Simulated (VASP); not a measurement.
Here is a VASP 6.6.1 calculation.

Contents of INCAR:

```
SYSTEM = Mg2ZnO3
PREC     = Normal         ! precision mode
ENCUT    = 520            ! plane-wave cutoff, eV
EDIFF    = 1E-5           ! SCF threshold, eV
ISMEAR   = 0              ! smearing method
SIGMA    = 0.05           ! smearing width, eV
LREAL    = Auto         
LASPH    = .True.         ! aspherical terms in the spheres
NELM     = 80             ! most SCF steps
ALGO     = Fast           ! electronic algorithm
ISIF     = 2              ! what is computed and relaxed
LWAVE    = .False.        ! write WAVECAR
LCHARG   = .False.        ! write CHGCAR
GGA      = PE             ! functional
NBANDS   = 46             ! bands
```

KPOINTS

```
regular mesh
0
Gamma
  4 4 4
  0 0 0
```

The input POSCAR:

```
Mg2ZnO3
1.0
    4.9361200000     -2.8509400000      0.0000000000
    4.9361200000      2.8509400000      0.0000000000
    0.0000000000      0.0000000000      5.2144700000
Mg Zn O
4 2 6
Direct
    0.8341610000      0.4988120000      0.4995100000
    0.4988120000      0.8341610000      0.9995100000
    0.1658390000      0.5011880000      0.9995100000
    0.5011880000      0.1658390000      0.4995100000
    0.1679180000      0.8320820000      0.4964930000
    0.8320820000      0.1679180000      0.9964930000
    0.5045570000      0.8324910000      0.3823090000
    0.1675090000      0.4954430000      0.3823090000
    0.8313330000      0.1686670000      0.3848060000
    0.8324910000      0.5045570000      0.8823090000
    0.4954430000      0.1675090000      0.8823090000
    0.1686670000      0.8313330000      0.8848060000
```

Potentials or basis: VASP PAW PBE potentials, release 64 (Mg, Zn, O).

The run is started by

```console
$ cat potpaw_PBE.64/Mg/POTCAR potpaw_PBE.64/Zn/POTCAR potpaw_PBE.64/O/POTCAR > POTCAR
$ mpirun -np 1 vasp_std > vasp.out
```

(1) Estimate the pressure.

(2) Predict the band gap on the k mesh.

(3) Predict the largest force.

Results:

(1) 0.1 GPa.

(2) 2.50 eV, direct.

(3) 0.013 eV/Å.

Run time: the PBE single point behind this (12 atoms in its input) needed 1.7 min of wall time on one MPI rank of Intel Xeon Platinum 8259CL (Skylake/Cascade Lake). The host was shared with other jobs, which can slow a run.
